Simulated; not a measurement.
All numbers below come from DFT PBE, scalar-relativistic, plane waves, PAW. All cells share a 420 eV cutoff and Γ-centred k meshes spaced at most about 0.3 Å⁻¹ (about 0.25 or finer for metals, 2π included). No spin polarisation in the final relaxations.

All energies are static (0 K, no zero-point motion).

Two relaxed structures of Zn2CdSe:

A.

```
CELL_PARAMETERS angstrom
4.77621 0.00000 0.00000
-2.38810 4.13632 0.00000
0.00000 0.00000 5.27225
ATOMIC_POSITIONS crystal
Zn 0.33333 0.66667 0.00000
Zn 0.66667 0.33333 0.00000
Cd 0.00000 0.00000 0.00000
Se 0.00000 0.00000 0.50000
```

B.

```
CELL_PARAMETERS angstrom
2.87975 0.00000 0.00000
-1.43988 2.49394 0.00000
0.00000 0.00000 11.47883
ATOMIC_POSITIONS crystal
Zn 0.00000 0.00000 0.23837
Zn 0.00000 0.00000 0.76163
Cd 0.00000 0.00000 0.50000
Se 0.00000 0.00000 0.00000
```

**Question.** Which is lower in energy, and by how much?

**Answer.** B is lower, by 38 meV/atom. A has space group P6/mmm (No. 191), 26.0 Å³/atom and no gap on its mesh; B has space group P6/mmm (No. 191), 20.6 Å³/atom and no gap. The denser one is the lower, and pressure would at first widen the difference. Even the lower one lies +0.18 eV/atom against the reference forms of the elements (uncorrected), so neither is stable at this level. In A, Zn is surrounded by 3 Cd at 2.76 Å and 3 Zn at 2.76 Å; Cd has 2 Se at 2.64 Å and 6 Zn at 2.76 Å; around Se lie 2 Cd at 2.64 Å. In B, Zn is surrounded by 1 Se at 2.74 Å, 6 Zn at 2.88 Å and 1 Cd at 3.00 Å; Cd has 6 Cd at 2.88 Å and 2 Zn at 3.00 Å; Se is surrounded by 2 Zn at 2.74 Å and 6 Se at 2.88 Å. Both come from invented guesses. A third cell relaxed alike, in P-6m2, lies 240 meV/atom below the lower of the two.

Cells relaxed within their symmetry can be saddle points.

Timing: 3 of the runs behind this (PBE cell relaxation; inputs of 4 atoms) needed 91 s to 8.4 min of wall time each, on one thread of Arm Neoverse V1. Launch command: `dft run input.yaml --threads 1 --pin off --max-ram 2560MiB --backend cpu --events-out ev --progress --plain --runs-dir out`. The hosts were shared, so the times are rough. The program was a development build.
